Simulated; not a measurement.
Level of theory: DFT PBE, scalar-relativistic, plane waves, PAW. Settings: cutoff 420 eV, Γ-centred meshes spaced at most about 0.3 Å⁻¹, and about 0.25 Å⁻¹ or finer for metals (2π included), Gaussian smearing. No spin polarisation.

Each guess is relaxed in cell and atoms at zero pressure, on a coarse mesh first where it starts far from rest and then on a converged one. The steps can't lower the symmetry of the start, but it can rise. Energies are static (0 K, no zero-point motion).

Two unrelaxed guesses for Ti₃Sb₄:

A.

```cif
data_structure
_symmetry_space_group_name_H-M 'Pm-3m'
_symmetry_Int_Tables_number 221
_cell_length_a 5.5808
_cell_length_b 5.5808
_cell_length_c 5.5808
_cell_angle_alpha 90.000
_cell_angle_beta 90.000
_cell_angle_gamma 90.000
_cell_volume 173.82
loop_
_atom_site_label
_atom_site_type_symbol
_atom_site_symmetry_multiplicity
_atom_site_Wyckoff_symbol
_atom_site_fract_x
_atom_site_fract_y
_atom_site_fract_z
_atom_site_occupancy
Ti1 Ti 3 c 0.00000 0.50000 0.50000 1
Sb1 Sb 3 d 0.50000 0.00000 0.00000 1
Sb2 Sb 1 b 0.50000 0.50000 0.50000 1
```

B.

```cif
data_structure
_symmetry_space_group_name_H-M 'Im-3m'
_symmetry_Int_Tables_number 229
_cell_length_a 6.9990
_cell_length_b 6.9990
_cell_length_c 6.9990
_cell_angle_alpha 90.000
_cell_angle_beta 90.000
_cell_angle_gamma 90.000
_cell_volume 342.85
loop_
_atom_site_label
_atom_site_type_symbol
_atom_site_symmetry_multiplicity
_atom_site_Wyckoff_symbol
_atom_site_fract_x
_atom_site_fract_y
_atom_site_fract_z
_atom_site_occupancy
Ti1 Ti 6 b 0.50000 0.00000 0.00000 1
Sb1 Sb 8 c 0.25000 0.25000 0.25000 1
```

Question: Which guess leads to the lower structure, and by how much?

Answer: A ends lower, by 131 meV/atom. A: Pm-3m at 24.8 Å³/atom → Pm-3m at 24.3 Å³/atom; B: Im-3m at 24.5 Å³/atom → Im-3m at 22.5 Å³/atom. Counting Sb atoms around Ti (those within 1.25 times the shortest such distance or 1.15 times the sum of covalent radii), the end of A has Ti 6 and the end of B has Ti 8. End of A. Conventional cell: a = 5.542 Å. Ti has 6 Sb at 2.77 Å; Sb on a site of symmetry 4/mmm is surrounded by 4 Ti at 2.77 Å; Sb on a site of symmetry m-3m is surrounded by 6 Ti at 2.77 Å. End of B. Conventional cell: a = 6.800 Å. Around Ti lie 8 Sb at 2.94 Å and 4 Ti at 3.40 Å; around Sb lie 6 Ti at 2.94 Å and 6 Sb at 3.40 Å.

Ends held by symmetry can be saddle points. These runs have no spin–orbit coupling, which can matter for Sb.
